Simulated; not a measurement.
This guess for AlO₅ is about to be relaxed.

```yaml
crystal:
  lattice:
    - [2.90000, 0.00000, 0.00000]
    - [0.00000, 3.70000, 0.00000]
    - [0.00000, 0.00000, 13.00000]
  atoms:
    - { symbol: Al, position: [0.50000, 0.00000, 0.93100] }
    - { symbol: Al, position: [0.00000, 0.50000, 0.06900] }
    - { symbol: O, position: [0.00000, 0.50000, 0.40000] }
    - { symbol: O, position: [0.00000, 0.50000, 0.49200] }
    - { symbol: O, position: [0.50000, 0.00000, 0.60000] }
    - { symbol: O, position: [0.50000, 0.00000, 0.50800] }
    - { symbol: O, position: [0.00000, 0.00000, 0.83500] }
    - { symbol: O, position: [0.00000, 0.00000, 0.73800] }
    - { symbol: O, position: [0.50000, 0.50000, 0.96900] }
    - { symbol: O, position: [0.50000, 0.50000, 0.16500] }
    - { symbol: O, position: [0.50000, 0.50000, 0.26200] }
    - { symbol: O, position: [0.00000, 0.00000, 0.03100] }
```

The calculation used an electronic-structure code, DFT PBE, scalar-relativistic, plane waves, PAW. Cutoff 420 eV, Gaussian smearing, Γ-centred meshes. Cell and atoms relax first on a coarse mesh, the cell is then made exact in the group found at 0.06 to 0.08 Å, and last on a converged mesh; the steps can't lower the symmetry of their start. A test start found moments, so the last steps have collinear spin.

A guess keeps its type if space group and coordination stay and the shape of the cell changes little (axis ratios within about 15 %, angles within 6°); the volume may change.

Q: Will the relaxed cell still be of the starting type?

A: It doesn't keep its type. The symmetry stays Pmmn (No. 59). The volume per atom grows by 45.7 %, from 11.6 to 16.9 Å³. The shortest distance goes from 1.20 Å (O–O) to 1.22 Å (O–O). Counting neighbours within 15 % of an atom's shortest distance, the start has Al 6, O 1/4 and the end Al 6, O 1/4. In detail, at the end Al is surrounded by 6 O at 1.88–1.99 Å; O on its first site is surrounded by 1 O at 1.22 Å; O on its second site has 1 O at 1.22 Å; 3 more sites not described.

```cif
data_structure
_symmetry_space_group_name_H-M 'Pmmn:1'
_symmetry_Int_Tables_number 59
_cell_length_a 3.0518
_cell_length_b 3.6821
_cell_length_c 18.0914
_cell_angle_alpha 90.000
_cell_angle_beta 90.000
_cell_angle_gamma 90.000
_cell_volume 203.29
loop_
_atom_site_label
_atom_site_type_symbol
_atom_site_symmetry_multiplicity
_atom_site_Wyckoff_symbol
_atom_site_fract_x
_atom_site_fract_y
_atom_site_fract_z
_atom_site_occupancy
Al1 Al 2 b 0.50000 0.00000 0.95392 1
O1 O 2 b 0.00000 0.50000 0.35545 1
O2 O 2 b 0.00000 0.50000 0.42277 1
O3 O 2 a 0.00000 0.00000 0.88898 1
O4 O 2 a 0.00000 0.00000 0.81455 1
O5 O 2 a 0.50000 0.50000 0.97569 1
```

Energies over the elements count from the elements' standard structures at the same level (O₂ as a molecule), with no fitted energy shifts.

Q: At what energy does it end?

A: −0.99 eV/atom. It lies below the elements, which doesn't yet make it stable against other compounds or structures.

The last run used collinear spin, a 12×10×2 mesh (in the run's order of axes) for its 12-atom cell and Gaussian smearing of 0.01 eV. Weakly bound directions are ill-defined at this level, which has no dispersion term. Another magnetic order may lie lower. A structure relaxed within its symmetry needn't be a true minimum.

In counts of neighbours, a slash parts the counts of unlike sites.

Of two of the runs behind this (PBE cell relaxation; inputs of 12 atoms), the shorter needed 2.5 min of wall time and the longer 5 min, on 1 to 4 threads of Arm Neoverse V1. Launch command of the longer: `dft run input.yaml --threads 4 --pin off --max-ram 10240MiB --backend cpu --events-out ev --progress --plain --runs-dir out`. The hosts were shared, and the program was a development build.
